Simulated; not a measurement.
All numbers below come from DFT PBE, scalar-relativistic, plane waves, PAW. Plane waves to 420 eV, an 8×8×8 mesh through Γ for the 8-atom cell and 0.02 eV Gaussian smearing; no spin polarisation.

The zero of energy is the elements' standard structures at the same level (N₂ as a molecule); no fitted shifts are applied.

Task: Find a candidate tetragonal semiconductor with formula InGa3N4, with a gap near 0.8 eV, a formation energy near −0.27 eV/atom and about 13 Å³ per atom, in a cell of 8 atoms. Its symmetry should be I-42m (No. 121).

Result: InGa3N4, space group I-42m (No. 121). In has 4 N at 2.16 Å; Ga on a site of symmetry -4 has 4 N at 1.99 Å; Ga on a site of symmetry -42m has 4 N at 1.97 Å; N is surrounded by 3 Ga at 1.97–1.99 Å and 1 In at 2.16 Å.

```cif
data_structure
_symmetry_space_group_name_H-M 'I-42m'
_symmetry_Int_Tables_number 121
_cell_length_a 4.6788
_cell_length_b 4.6788
_cell_length_c 9.3068
_cell_angle_alpha 90.000
_cell_angle_beta 90.000
_cell_angle_gamma 90.000
_cell_volume 203.73
loop_
_atom_site_label
_atom_site_type_symbol
_atom_site_symmetry_multiplicity
_atom_site_Wyckoff_symbol
_atom_site_fract_x
_atom_site_fract_y
_atom_site_fract_z
_atom_site_occupancy
In1 In 2 b 0.50000 0.50000 0.00000 1
Ga1 Ga 4 d 0.00000 0.50000 0.25000 1
Ga2 Ga 2 a 0.00000 0.00000 0.00000 1
N1 N 8 i 0.23254 0.76746 0.13227 1
```

| Item | Value |
| --- | --- |
| Volume per atom | 12.73 Å³ |
| Density | 6.19 g/cm³ |
| Formation energy | −0.269 eV/atom |
| Gap on the 8×8×8 mesh of the 8-atom cell | 0.85 eV |

The cell was found from a structure generator's guess, not taken from experiment. The answer needn't be unique; the calculation gave this one.

Kohn–Sham gaps at this level usually fall short of measured ones. A later test with randomly moved atoms came back to the same energy, though modes that don't fit the test's cell weren't probed.

Wall times with 8 atoms in the input, where recorded: PBE single point, 3.5 s; PBE cell relaxation, 16 s. They ran on 4 threads of Arm Neoverse V2. Launch command: `dft run input.yaml --threads 4 --pin off --max-ram 8192MiB --backend cpu --events-out ev --progress --plain --runs-dir out`. This isn't a like-for-like benchmark. The hosts were shared with other jobs. The program was a development build.
